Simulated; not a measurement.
## Two states of OsO2

```
Os O
1.0
     4.69473    0.00000    0.00000
     0.00000    4.69473    0.00000
     0.00000    0.00000    3.08609
Os O
2 4
Cartesian
  0.0000 0.0000 0.0000
  2.3474 2.3474 1.5430
  1.4272 1.4272 0.0000
  3.2675 3.2675 0.0000
  3.7746 0.9202 1.5430
  0.9202 3.7746 1.5430
```

Single point with r2SCAN, with U_eff = 2.48 eV on Os d (all-electron-ortho-atomic projectors). Cutoff 500 eV, PAW datasets, 5×5×8 Γ-centred k mesh, gaussian filling (width 0.0452 eV).

State A: Os1 up, Os2 down (collinear spin). State B: Os1 up, Os2 up (collinear spin).

Problem. Compare the two self-consistent states.

Solution. State A is lower by 133.8 meV an atom at zero smearing.

| state | free energy (meV/atom) | largest moment in a small sphere (μB) | net moment (μB/cell) | gap on mesh (eV) | pressure (GPa) | largest force (eV/Å) |
| --- | --- | --- | --- | --- | --- | --- |
| A | 0.0 | 0.98 | 0.00 | 0.89 | -6.4 | 0.47 |
| B | 133.7 | 1.03 | 3.90 | metal | -5.4 | 0.01 |

Origin: a known structure type with other elements, at an estimated volume, so it need not be a known compound. Caveats: no spin-orbit coupling, which can shift this gap by tenths of an eV.

Of two timed runs behind this (inputs of 6 atoms), the shorter needed 2.5 min of wall time and the longer 2.8 min, on one thread of Intel Xeon Platinum 8488C (Sapphire Rapids). Launch command: `dft run input.yaml --threads 1 --pin off --max-ram 2560MiB --backend cpu --events-out ev --progress --plain --runs-dir out`. The hosts were shared with other jobs. The program was a development build.
